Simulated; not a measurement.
PbF2: phonon heat capacity and phonon entropy against temperature

All results are calculated. Plane-wave density functional theory, PAW datasets, Gaussian smearing 0.05 eV: harmonic lattice thermodynamics at fixed volume from displacements in the supercell given; kB is Boltzmann's constant.

Structure of every row (space group Fm-3m, No. 225):
```
PbF2
1.0
      0.0000     2.9490     2.9490
      2.9490     0.0000     2.9490
      2.9490     2.9490     0.0000
Pb F
1 2
Direct
  0.00000 0.00000 0.00000
  0.25000 0.25000 0.25000
  0.75000 0.75000 0.75000
```

Settings of every row: paw set soft_2; functional PBEsol; spin treatment none; moment partition spheres; spin axis none; wave cutoff 420 eV; SCF start atoms; lower state search light; symmetry use detected; k mesh of unit cell 8x8x8; supercell 2x2x2.

Atom first moment, atom hubbard u: 0 on all atoms.

Limits: no spin-orbit coupling, which can matter with elements this heavy.

```
row  temperature (K)  phonon heat capacity (kB per atom)  phonon entropy (kB per atom)  phonon free energy (meV per atom)
  1              200                                2.67                         3.308                               0.85
  2              300                               2.843                          4.43                             -32.77
  3              400                                2.91                         5.258                             -74.67
  4              500                               2.941                         5.911                             -122.9
  5              600                               2.959                         6.449                            -176.23
  6              700                                   ?                             ?                                  ?
  7              800                               2.977                         7.303                            -295.09
  8              900                               2.982                         7.654                            -359.56
  9             1000                               2.985                         7.969                             -426.9
```

Question: what phonon heat capacity and phonon entropy should row 6 give?

Worked fit of phonon heat capacity. At high temperature a harmonic heat capacity falls short of its limit by a term in 1/T², so take t = (100 K / T)². The shown rows have t = 0.25, 0.11111, 0.0625, 0.04, 0.02778, 0.01562, 0.01235, 0.01. Least squares give phonon heat capacity = 2.9999 − 1.4865 × t + 0.667 × t² kB per atom; a straight line predicts inner rows, each left out in turn, worse (root mean square 0.0039 against 0.00039 kB per atom). The rows lie off it by 0.000, 0.000, 0.000, -0.001, 0.000, 0.000, 0.000, 0.000. The constant, 2.9999 kB per atom, is to be held against the harmonic limit of 3 k_B an atom. The withheld row has t = 0.02041, so the fit gives 2.9999 − 1.4865 × (0.02041) + 0.667 × (0.02041)² = 2.970 kB per atom.

The calculation gave 2.97 kB per atom. The fit meets it to the printed digit.

Worked fit of phonon entropy. Entropy rises as the heat capacity times the change of ln T, so take t = ln(T / 300 K). The shown rows have t = -0.4055, 0, 0.2877, 0.5108, 0.6931, 0.9808, 1.0986, 1.204. Least squares give phonon entropy = 4.4385 + 2.83362 × t + 0.08518 × t² kB per atom; a straight line predicts inner rows, each left out in turn, worse (root mean square 0.021 against 0.0064 kB per atom). The rows lie off it by 0.005, -0.009, -0.003, 0.003, 0.006, 0.003, 0.000, -0.005 (root mean square 0.0049 kB per atom), a smooth pattern that one more power would take up: the form is only approximate. The slope at t = 0, 2.83 kB per atom, estimates the heat capacity at 300 K. The withheld row has t = 0.8473, so the fit gives 4.4385 + 2.83362 × (0.8473) + 0.08518 × (0.8473)² = 6.901 kB per atom.

The calculation gave 6.906 kB per atom. The fit lies 0.005 kB per atom (0.11 % of the column's range) below it; its largest miss of a shown row is 0.009 kB per atom.

The other values of row 6: phonon free energy -233.82 meV per atom.

The PBEsol phonon run behind this took 91 s (wall time) on 4 threads of Arm Neoverse N1, with a peak memory of 1.8 GiB. The command was `dft run input.yaml --threads 4 --pin off --max-ram 8192MiB --backend cpu --events-out ev --progress --plain --runs-dir out`. The host was shared with other jobs. The program was a development build.
